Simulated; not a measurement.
**In₂Bi: stable or not**

It was reached by relaxing an invented guess, and it needn't be the stable form of this composition.

All numbers below come from DFT PBE, scalar-relativistic, plane waves, PAW. Settings of the last relaxation (3-atom cell): 420 eV, 12×12×12 k points, Gaussian smearing of 0.10 eV, no spin polarisation.

```cif
data_structure
_symmetry_space_group_name_H-M 'R-3m:H'
_symmetry_Int_Tables_number 166
_cell_length_a 4.8556
_cell_length_b 4.8556
_cell_length_c 15.0663
_cell_angle_alpha 90.000
_cell_angle_beta 90.000
_cell_angle_gamma 120.000
_cell_volume 307.62
loop_
_atom_site_label
_atom_site_type_symbol
_atom_site_symmetry_multiplicity
_atom_site_Wyckoff_symbol
_atom_site_fract_x
_atom_site_fract_y
_atom_site_fract_z
_atom_site_occupancy
In1 In 6 c 0.33333 0.66667 0.89533 1
Bi1 Bi 3 a 0.00000 0.00000 0.00000 1
```

Formation energies are uncorrected and refer to the elements' standard structures at the same level.

Task: These tests were run: energy against the elements; phonons at Γ. What do they show?

Result:

```
                       test                       result
energy against the elements                +0.05 eV/atom
               phonons at Γ  lowest optical mode 77 cm⁻¹
```

It fails one test: energy against the elements. It may still be a metastable minimum.

Spin–orbit coupling, which can matter for Bi, is left out. The run for the phonons used a 12×12×12 k mesh and Fermi–Dirac smearing of 0.15 eV.

Wall times, where recorded: PBE single point (3 atoms), 2 s; PBE cell relaxation (2 runs, 3 atoms), 4.4 to 45 s each; PBE phonon run, 5.7 min. They ran on one thread of AMD EPYC 9R45 (Zen 5). Launch command: `dft run input.yaml --threads 1 --pin off --max-ram 3072MiB --backend cpu --events-out ev --progress --plain --runs-dir out`. Each time covers all that its run computed. The hosts were shared, and the program was a development build.
